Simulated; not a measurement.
**LaSe (CsCl type): the equilibrium volume**

At what volume is LaSe (CsCl type) free of pressure? The start comes from a prototype table, not from a measured structure.

Computed with an electronic-structure code (DFT PBEsol, scalar-relativistic, plane waves, PAW, unless a step's input says otherwise).

## (1) The starting structure

Symmetry: Pm-3m, No. 221, cubic system. Conventional cell: a = 3.598 Å, b = 3.598 Å, c = 3.598 Å, α = 90.00°, β = 90.00°, γ = 90.00°. La (site symmetry m-3m) has 8 Se at 3.12 Å as nearest neighbours. Se (site symmetry m-3m) is surrounded by 8 La at 3.12 Å.

Coordinates:

```
CELL_PARAMETERS angstrom
3.59814 0.00000 0.00000
0.00000 3.59814 0.00000
0.00000 0.00000 3.59814
ATOMIC_POSITIONS crystal
La 0.00000 0.00000 0.00000
Se 0.50000 0.50000 0.50000
```

## (2) At the starting volume

File input.yaml:

```yaml
crystal:
  lattice:
    - [3.5981420017, 0.0, 0.0]
    - [0.0, 3.5981420017, 0.0]
    - [0.0, 0.0, 3.5981420017]
  atoms:
    - { symbol: La, position: [0.0, 0.0, 0.0] }
    - { symbol: Se, position: [0.5, 0.5, 0.5] }
basis:
  ecutwfc: 420
  ecutrho_ratio: 4
kpoints:
  mp_grid: { grid: [10, 10, 10] }
hamiltonian:
  xc: pbesol
scf:
  occupations: { method: gaussian, width: 0.05 }
output:
  forces: true
  stress: true
  eigenvalues: true
```

Launch:

```sh
> dft run input.yaml --threads 4 --pin off --max-ram 8192MiB --backend cpu --events-out ev --progress --plain --runs-dir out
```

The log of the run, shortened:

```text
Warning: RAYON_NUM_THREADS=4 ignored (pool sized by the plan → 4); use --threads N
[...]
Pseudopotentials: kind: paw
Pseudopotential: La, paw, valence charge 11, recommended cutoff 420 eV (normal), La.paw
Pseudopotential: Se, paw, valence charge 16, recommended cutoff 420 eV (normal), Se.paw
Functional definition: PBEsol
[...]
Crystal: 2 atoms, lattice volume = 46.584 Å³
Basis set: ecut = 420 eV, 925 PW (Γ), exchange–correlation on 50×50×50 points (8 copies of the dense FFT grid, shifted against one another)
Bands: 18, of which v1, the nominal top of the filled ones, is band 14 counted from 1 (13 counted from 0)
Symmetry: 48 space group operations
Space group: Pm-3m (ITA 221), of the structure as read, at distance tolerance 3.6e-5 Å
k-points: 56 of 1000
[...]
SCF iter   1: F=—  HF=-11589.103336 eV  |F-HF|=—  |Δ(HF+E_count)|=         —  Δρ=3.49e-3  dr2=6.15e-3  ethr=1.77e-3  ⟨swp⟩=4.6  Hψ=4024  notcnv=0
[...]
SCF iter   6: F=-11589.102343 eV  HF=-11589.102343 eV  |F-HF|=2.52e-8  |Δ(HF+E_count)|=   5.85e-9  Δρ=6.13e-6  dr2=1.15e-8  ethr=3.70e-10  ⟨swp⟩=7.3  Hψ=4891  notcnv=0
[...]
SCF converged after 6 iterations
Free energy (F): -11589.102343 eV
[...]
E sigma→0 (E₀):  -11589.101213 eV
Entropy (-TS):   -0.002259 eV (-1.130 meV/atom)
Fermi energy:    14.608111 eV
[...]
--- Forces (eV/Å), atoms counted from 1 ---
  atom   1  La    -0.00000000    -0.00000000    -0.00000000
  atom   2  Se     0.00000000     0.00000000     0.00000000
[...]
--- Stress (GPa, compression-positive) ---
        3.855537       0.000000       0.000000
       -0.000000       3.855537       0.000000
       -0.000000       0.000000       3.855537
  P = ⅓ Tr σ = 3.8555 GPa (38.555 kbar)
--- Band table (eV; the first three rows and the last of 56) ---
  k-point 0: bands = ["-33.5984", "-33.5984", "-33.5984", "-33.5943", "-33.5943", "-18.4019", "-1.6885", "-1.6885", "-1.6885", "0.2688", "12.5762", "12.5762", "12.5762", "12.8712", "12.8712", "16.2991", "16.2991", "16.2991"]
[...]
```

Wall time 0.43 s (4 threads of AMD EPYC 9R45 (Zen 5), shared host); peak memory 0.46 GiB.

Read off: volume 23.292 Å³/atom, pressure 3.86 GPa, metallic.

## (3) Next volume: 23.891 Å³/atom

input.yaml: that of step 2 with these lines changed.

```diff
@@ -2,5 +2,5 @@
   lattice:
-    - [3.5981420017, 0.0, 0.0]
-    - [0.0, 3.5981420017, 0.0]
-    - [0.0, 0.0, 3.5981420017]
+    - [3.6287099564, 0.0, 0.0]
+    - [0.0, 3.6287099564, 0.0]
+    - [0.0, 0.0, 3.6287099564]
   atoms:
```

Launch:

```sh
> dft run input.yaml --threads 4 --pin off --max-ram 8192MiB --backend cpu --events-out ev --progress --plain --runs-dir out
```

The log of the run, shortened:

```text
Warning: RAYON_NUM_THREADS=4 ignored (pool sized by the plan → 4); use --threads N
[...]
Pseudopotentials: kind: paw
Pseudopotential: La, paw, valence charge 11, recommended cutoff 420 eV (normal), La.paw
Pseudopotential: Se, paw, valence charge 16, recommended cutoff 420 eV (normal), Se.paw
Functional definition: PBEsol
[...]
Crystal: 2 atoms, lattice volume = 47.781 Å³
Basis set: ecut = 420 eV, 925 PW (Γ), exchange–correlation on 50×50×50 points (8 copies of the dense FFT grid, shifted against one another)
Bands: 18, of which v1, the nominal top of the filled ones, is band 14 counted from 1 (13 counted from 0)
Symmetry: 48 space group operations
Space group: Pm-3m (ITA 221), of the structure as read, at distance tolerance 3.6e-5 Å
k-points: 56 of 1000
[...]
SCF iter   1: F=—  HF=-11589.123710 eV  |F-HF|=—  |Δ(HF+E_count)|=         —  Δρ=3.46e-3  dr2=6.61e-3  ethr=1.77e-3  ⟨swp⟩=4.6  Hψ=4015  notcnv=0
[...]
SCF iter   6: F=-11589.122488 eV  HF=-11589.122488 eV  |F-HF|=2.57e-9  |Δ(HF+E_count)|=   8.78e-8  Δρ=5.13e-6  dr2=9.42e-9  ethr=3.70e-10  ⟨swp⟩=6.8  Hψ=4653  notcnv=0
[...]
SCF converged after 6 iterations
Free energy (F): -11589.122488 eV
[...]
E sigma→0 (E₀):  -11589.121372 eV
Entropy (-TS):   -0.002232 eV (-1.116 meV/atom)
Fermi energy:    14.197192 eV
[...]
--- Forces (eV/Å), atoms counted from 1 ---
  atom   1  La    -0.00000000    -0.00000000    -0.00000000
  atom   2  Se     0.00000000    -0.00000000    -0.00000000
[...]
--- Stress (GPa, compression-positive) ---
        1.584932      -0.000000       0.000000
        0.000000       1.584932      -0.000000
        0.000000      -0.000000       1.584932
  P = ⅓ Tr σ = 1.5849 GPa (15.849 kbar)
--- Band table (eV; the first three rows and the last of 56) ---
  k-point 0: bands = ["-33.9983", "-33.9983", "-33.9983", "-33.9944", "-33.9944", "-18.8639", "-2.1688", "-2.1688", "-2.1688", "-0.0610", "12.1459", "12.1459", "12.1459", "12.5305", "12.5305", "15.8141", "15.8141", "15.8141"]
[...]
```

Run time: 0.42 s. Hardware: 4 threads of AMD EPYC 9R45 (Zen 5), shared host; peak memory 0.44 GiB.

Read off: volume 23.891 Å³/atom, pressure 1.58 GPa, a metal on this mesh.

## (4) Stepping to 24.364 Å³/atom

input.yaml: that of step 3 with these lines changed.

```diff
@@ -2,5 +2,5 @@
   lattice:
-    - [3.6287099564, 0.0, 0.0]
-    - [0.0, 3.6287099564, 0.0]
-    - [0.0, 0.0, 3.6287099564]
+    - [3.6525026547, 0.0, 0.0]
+    - [0.0, 3.6525026547, 0.0]
+    - [0.0, 0.0, 3.6525026547]
   atoms:
```

Launch:

```sh
> dft run input.yaml --threads 4 --pin off --max-ram 8192MiB --backend cpu --events-out ev --progress --plain --runs-dir out
```

The log of the run, shortened:

```text
Warning: RAYON_NUM_THREADS=4 ignored (pool sized by the plan → 4); use --threads N
[...]
Pseudopotentials: kind: paw
Pseudopotential: La, paw, valence charge 11, recommended cutoff 420 eV (normal), La.paw
Pseudopotential: Se, paw, valence charge 16, recommended cutoff 420 eV (normal), Se.paw
Functional definition: PBEsol
[...]
Crystal: 2 atoms, lattice volume = 48.727 Å³
Basis set: ecut = 420 eV, 949 PW (Γ), exchange–correlation on 50×50×50 points (8 copies of the dense FFT grid, shifted against one another)
Bands: 18, of which v1, the nominal top of the filled ones, is band 14 counted from 1 (13 counted from 0)
Symmetry: 48 space group operations
Space group: Pm-3m (ITA 221), of the structure as read, at distance tolerance 3.7e-5 Å
k-points: 56 of 1000
[...]
SCF iter   1: F=—  HF=-11589.128413 eV  |F-HF|=—  |Δ(HF+E_count)|=         —  Δρ=3.44e-3  dr2=7.06e-3  ethr=1.77e-3  ⟨swp⟩=4.4  Hψ=3955  notcnv=0
[...]
SCF iter   6: F=-11589.127051 eV  HF=-11589.127051 eV  |F-HF|=1.63e-9  |Δ(HF+E_count)|=   1.13e-7  Δρ=4.82e-6  dr2=8.72e-9  ethr=3.70e-10  ⟨swp⟩=6.7  Hψ=4666  notcnv=0
[...]
SCF converged after 6 iterations
Free energy (F): -11589.127051 eV
[...]
E sigma→0 (E₀):  -11589.125930 eV
Entropy (-TS):   -0.002240 eV (-1.120 meV/atom)
Fermi energy:    13.886388 eV
[...]
--- Forces (eV/Å), atoms counted from 1 ---
  atom   1  La    -0.00000000     0.00000000    -0.00000000
  atom   2  Se     0.00000000    -0.00000000     0.00000000
[...]
--- Stress (GPa, compression-positive) ---
       -0.012046       0.000000       0.000000
        0.000000      -0.012046       0.000000
        0.000000       0.000000      -0.012046
  P = ⅓ Tr σ = -0.0120 GPa (-0.120 kbar)
--- Band table (eV; the first three rows and the last of 56) ---
  k-point 0: bands = ["-34.3015", "-34.3015", "-34.3015", "-34.2977", "-34.2977", "-19.2164", "-2.5341", "-2.5341", "-2.5341", "-0.3096", "11.8218", "11.8218", "11.8218", "12.2717", "12.2717", "15.4458", "15.4458", "15.4458"]
[...]
```

Wall time 0.43 s (4 threads of AMD EPYC 9R45 (Zen 5), shared host); peak memory 0.44 GiB.

This gives: volume 24.364 Å³/atom, pressure -0.01 GPa, metallic.

## (5) Pressure against volume so far

```csv
step,level,mesh,relaxed,volume (Å³/atom),pressure (GPa)
2,PBEsol,10×10×10,nothing,23.292,3.86
3,PBEsol,10×10×10,nothing,23.891,1.58
4,PBEsol,10×10×10,nothing,24.364,-0.01
```

How the cell compares, before and after:

| cell as typed | before | after | change |
| --- | --- | --- | --- |
| a (Å) | 3.598 | 3.653 | +1.5 % |
| b (Å) | 3.598 | 3.653 | +1.5 % |
| c (Å) | 3.598 | 3.653 | +1.5 % |
| volume (Å³/atom) | 23.292 | 24.364 | +4.6 % |
| shortest distance (Å) | 3.116 | 3.163 | +1.5 % |
| space group | Pm-3m | Pm-3m | same |

## (6) What came out

| quantity | value |
| --- | --- |
| volume | 24.364 Å³/atom |
| pressure | -0.01 GPa |
| conventional cell | a = 3.653 Å, b = 3.653 Å, c = 3.653 Å, α = 90.00°, β = 90.00°, γ = 90.00° |
| gap on the mesh | none (metal) |

**Reading.** From the first run shown, the volume went from 23.29 to 24.36 Å³/atom (+4.6 %) in 3 runs, where the pressure is zero within 0.01 GPa. Spin polarisation wasn't allowed in this run.
